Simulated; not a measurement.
# Pressure against volume in AlB2Sb3

The cell was found from a proposed guess, not taken from experiment.

These are results of an electronic-structure code, DFT PBE, scalar-relativistic, plane waves, PAW, not measurements. Settings of the last relaxation (12-atom cell): 420 eV, 6×6×6 k points, Gaussian smearing of 0.02 eV, no spin polarisation.

```yaml
crystal:
  lattice:
    - [5.91950, -3.41396, 0.00000]
    - [5.91950, 3.41396, 0.00000]
    - [0.00000, 0.00000, 6.45374]
  atoms:
    - { symbol: Al, position: [0.16599, 0.83401, 0.00046] }
    - { symbol: Al, position: [0.83401, 0.16599, 0.50046] }
    - { symbol: B, position: [0.82691, 0.51868, 0.00083] }
    - { symbol: B, position: [0.48132, 0.17309, 0.00083] }
    - { symbol: B, position: [0.17309, 0.48132, 0.50083] }
    - { symbol: B, position: [0.51868, 0.82691, 0.50083] }
    - { symbol: Sb, position: [0.15899, 0.46969, 0.14030] }
    - { symbol: Sb, position: [0.53031, 0.84101, 0.14030] }
    - { symbol: Sb, position: [0.78483, 0.21517, 0.09227] }
    - { symbol: Sb, position: [0.84101, 0.53031, 0.64030] }
    - { symbol: Sb, position: [0.46969, 0.15899, 0.64030] }
    - { symbol: Sb, position: [0.21517, 0.78483, 0.59227] }
```

The cell was set to several volumes, with shape and atoms relaxed at each where symmetry leaves them free. Pressure is positive in compression, and energies count from the lowest row.

| row | V (Å³/atom) | P (GPa) | ΔE (meV/atom) | gap on mesh (eV) |
| --- | --- | --- | --- | --- |
| 1 | 19.129 | 12.77 | 93.1 | 0.43 |
| 2 | 19.781 | ? | ? | ? |
| 3 | 20.433 | 5.38 | 20.7 | 0.52 |
| 4 | 21.085 | 2.47 | 4.9 | 0.56 |
| 5 | 21.737 | 0.00 | 0.0 | 0.60 |
| 6 | 22.389 | -2.11 | 4.4 | 0.64 |
| 7 | 23.041 | -3.90 | 16.8 | 0.62 |
| 8 | 23.911 | -5.87 | 43.5 | 0.53 |

Task: Find B = −V·ΔP/ΔV from rows 4 and 6 and from rows 1 and 3, and from the two its slope B′ and its value B0 at zero pressure.

Result: Rows 4 and 6 give −(21.085 + 22.389)/2 × (-2.11 − (2.47))/(22.389 − 21.085) = 76.3 GPa at a mean pressure of 0.18 GPa. Rows 1 and 3 give −(19.129 + 20.433)/2 × (5.38 − (12.77))/(20.433 − 19.129) = 112.1 GPa at a mean pressure of 9.07 GPa. So B′ = (112.1 − 76.3)/(9.07 − (0.18)) = 4.03 and B0 = 76.3 − 4.03 × (0.18) = 75.6 GPa. A third-order Birch–Murnaghan fit to all the energies gives B0 = 75.9 GPa and B′ = 4.3.

Task: Estimate the pressure and energy of row 2.

Result: From row 5, V0 = 21.737 × (1 + (0.00)/75.6) = 21.737 Å³/atom. Murnaghan's form P = (B0/B′)·[(V0/V)^B′ − 1] gives (75.6/4.03) × [(21.737/19.781)^4.03 − 1] = 8.67 GPa; the computed pressure is 8.79 GPa, so the estimate is off by -0.12 GPa. The work of compression from row 3, with the mean of the two pressures, gives ΔE = 20.7 + (8.67 + 5.38)/2 × (20.433 − 19.781)/160.2 × 1000 = 49.3 meV/atom (1 eV/Å³ = 160.2 GPa); the computed value is 49.4 meV/atom.

Task: Fit the gap against pressure through the other rows and estimate it at the computed pressure of row 2.

Result: Over the 7 rows the mean pressure is 1.2486 GPa and the mean gap is 0.557 eV. The sums of products of deviations are S_xx = 241.3 and S_xy = -2.077, so the slope is -2.077/241.3 = -0.008608 (r = -0.76, rms misfit 0.04 eV). At 8.79 GPa the line gives 0.557 + (-0.008608) × (8.79 − 1.2486) = 0.49 eV. The computed value is 0.47 eV, so the line is off by +0.02 eV, no more than the largest miss among the fitted rows (0.09 eV). The rows follow a line poorly: the gap bends, or the lowest transition changes along the series.

Spin–orbit coupling, which can matter for Sb, is left out. Kohn–Sham gaps at this level usually fall short of measured ones. The missing spin–orbit coupling can work the other way here. All volumes keep the k mesh of the relaxed cell. A later test with randomly moved atoms came back to the same energy, though modes that don't fit the test's cell weren't probed.

Wall time of the runs with 12 atoms in the input, where recorded: PBE cell relaxation (2 runs), 70 s to 5.6 min each; PBE fixed-volume relaxation (7 runs), 4.7 to 6 min each. They ran on one thread of Intel Xeon at 2.7 GHz. Launch command: `dft run input.yaml --threads 1 --pin off --max-ram 2560MiB --backend cpu --events-out ev --progress --plain --runs-dir out`. This isn't a like-for-like benchmark. The hosts were shared, and the program was a development build.
